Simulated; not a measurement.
**Ti₃SiO₈ (tetragonal HfO2 sites, Pmm2): zone-centre phonons and dielectric response**

Perturbation theory with PBEsol on the PBEsol cell, ground state and force constants on a 6×4×4 mesh. No spin polarisation and no zero-point or thermal motion; the cell was built from a prototype and may be hypothetical.

Space group Pmm2 (No. 25), orthorhombic; conventional cell a = 3.642 Å, b = 5.850 Å, c = 6.197 Å, 11.00 Å³ an atom. Ti has 6 O at 1.79–2.18 Å and 2 Ti at 2.90–2.95 Å; Ti has 6 O at 1.80–2.28 Å; O has 1 Si at 1.70 Å and 1 Ti at 1.80 Å; O has 1 Si at 1.92 Å and 3 Ti at 1.94–2.28 Å; O has 4 Ti at 1.95–2.15 Å; O has 2 Ti at 1.81 Å; Si has 6 O at 1.70–1.92 Å; O has 2 Si at 1.87 Å and 2 Ti at 2.18 Å (further sites aren't listed).

```xyz
12
Lattice="3.6417 0.0000 0.0000 0.0000 5.8497 0.0000 0.0000 0.0000 6.1966" Properties=species:S:1:pos:R:3 pbc="T T T"
Ti    0.0000    4.3735    0.4690
Ti    1.8209    0.0000    2.7402
O     1.8209    4.2579    3.5851
O     1.8209    4.2426    1.1271
O     0.0000    0.0000    2.0323
O     0.0000    0.0000    5.6107
Ti    0.0000    1.4762    0.4690
Si    1.8209    2.9249    2.5279
O     1.8209    1.5919    3.5851
O     1.8209    1.6072    1.1271
O     0.0000    2.9249    2.1010
O     0.0000    2.9249    5.6083
```

Optical modes without the longitudinal term:

| ω (cm⁻¹) | degeneracy | IR intensity, summed over the level ((D/Å)²/amu) |
| --- | --- | --- |
| 118 | 1 | 0.36 |
| 161 | 1 | 0.41 |
| 177 | 1 | 0.00 |
| 208 | 1 | 0.06 |
| 215 | 1 | 1.62 |
| 217 | 1 | 1.68 |
| 227 | 1 | 6.56 |
| 243 | 1 | 38.54 |
| 266 | 1 | 0.06 |
| 293 | 1 | 0.00 |
| 305 | 1 | 5.79 |
| 309 | 1 | 0.01 |
| 322 | 1 | 20.47 |
| 325 | 1 | 0.13 |
| 383 | 1 | 0.02 |
| 384 | 1 | 2.89 |
| 395 | 1 | 11.08 |
| 459 | 1 | 89.22 |
| 468 | 1 | 0.11 |
| 529 | 1 | 0.11 |
| 530 | 1 | 93.11 |
| 556 | 1 | 18.85 |
| 568 | 1 | 8.23 |
| 582 | 1 | 12.80 |
| 636 | 1 | 0.00 |
| 652 | 1 | 18.64 |
| 668 | 1 | 44.14 |
| 704 | 1 | 2.27 |
| 704 | 1 | 3.97 |
| 725 | 1 | 5.76 |
| 740 | 1 | 0.51 |
| 778 | 1 | 0.63 |
| 800 | 1 | 0.25 |

All optical modes at Γ are real, from 118 to 800 cm⁻¹ without the longitudinal term; this says nothing of other wave vectors. With the long-range field the highest mode reaches 929 cm⁻¹. Of the real levels 30 are infrared active, the strongest at 530 cm⁻¹.

The clamped-ion dielectric constant comes out as 4.87, 6.30 and 3.50 along x, y and z. With the ions relaxed, ε⁰ is 18.4, 28.4 and 5.0 along x, y and z. Born charges, averaged over directions: Ti +4.22 to +4.88, O -2.45 to -1.99, Si +4.05 e. The program notes that the ground state's band table doesn't vouch for all the bands that the response reads.

For comparison, on the r2SCAN cell the mean ε∞ is 4.68 with r2SCAN (ground state on 6×4×4; least gap 3.29 eV in its run on 8×4×4 and the special points).

Run times: 7 timed runs behind this took 6.3 s to 2.4 min of wall time each (median 44 s), on one NVIDIA H100 GPU, with 2 threads of AMD EPYC 7R13 (Zen 3). Among them: PBE band structure (12 atoms), 6.3 s; r2SCAN single point (12 atoms), 8.8 s; PBEsol phonon run, 37 s; r2SCAN relaxation (12 atoms), 44 s; PBEsol relaxation (12 atoms), 2.1 min; PBE relaxation (12 atoms), 2.4 min. This isn't a like-for-like benchmark. The hosts were shared, and the program was a development build.
